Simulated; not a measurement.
Here is an unrelaxed guess for KSn.

```yaml
crystal:
  lattice:
    - [0.00000, 3.00276, 3.00276]
    - [3.00276, 0.00000, 3.00276]
    - [3.00276, 3.00276, 0.00000]
  atoms:
    - { symbol: K, position: [0.00000, 0.00000, 0.00000] }
    - { symbol: Sn, position: [0.75000, 0.75000, 0.75000] }
```

Method: DFT PBE, scalar-relativistic, plane waves, PAW. Plane waves to 420 eV, a k mesh through Γ of 6×6×6 on the computed 2-atom cell and Gaussian smearing (0.10 eV); no spin polarisation.

Formation energies are uncorrected and refer to the elements' standard structures at the same level. The references include grey tin.

Question: What does a single point on this coarse mesh give?

Answer: The pressure is 30.1 GPa (it wants to expand), the largest force is 0.00 eV/Å (symmetry fixes the atoms), and the energy is +2.49 eV/atom against the elements. The shortest distance is 2.60 Å.

Question: How much does it gain on relaxing, and where does it end?

Answer: Relaxing gains about 1.7 eV/atom (the start's value is from the coarse mesh, so the gain is rough) in 13 ionic steps and ends at +0.83 eV/atom on the finer mesh. The symmetry stays F-43m (No. 216). The end has the zinc blende type. The volume per atom grows by 134.0 %, from 27.1 to 63.4 Å³. The shortest distance goes from 2.60 Å (K–Sn) to 3.45 Å (K–Sn). Conventional cell: a = 7.973 Å. K has 4 Sn at 3.45 Å; Sn is surrounded by 4 K at 3.45 Å.

The last run used a 12×12×12 mesh for its 2-atom cell and Gaussian smearing of 0.10 eV. The cell is a metal run without spin; a magnetic state may lie lower. The relaxation can't lower the symmetry of the start. Symmetry constrained the relaxation, so the result can be a saddle point. Another cell of KSn relaxed alike, in P6_3/mmc, lies 0.94 eV/atom lower, so this cell isn't the stable form at this level.

Wall-clock times, where recorded: PBE single point (2 atoms), 1.6 s; PBE cell relaxation (3 runs, 2 to 4 atoms), 27 s to 1.9 min each. They ran on one thread of Arm Neoverse V1. Launch command: `dft run input.yaml --threads 1 --pin off --max-ram 2560MiB --backend cpu --events-out ev --progress --plain --runs-dir out`. This isn't a like-for-like benchmark. The hosts were shared with other jobs. The program was a development build.
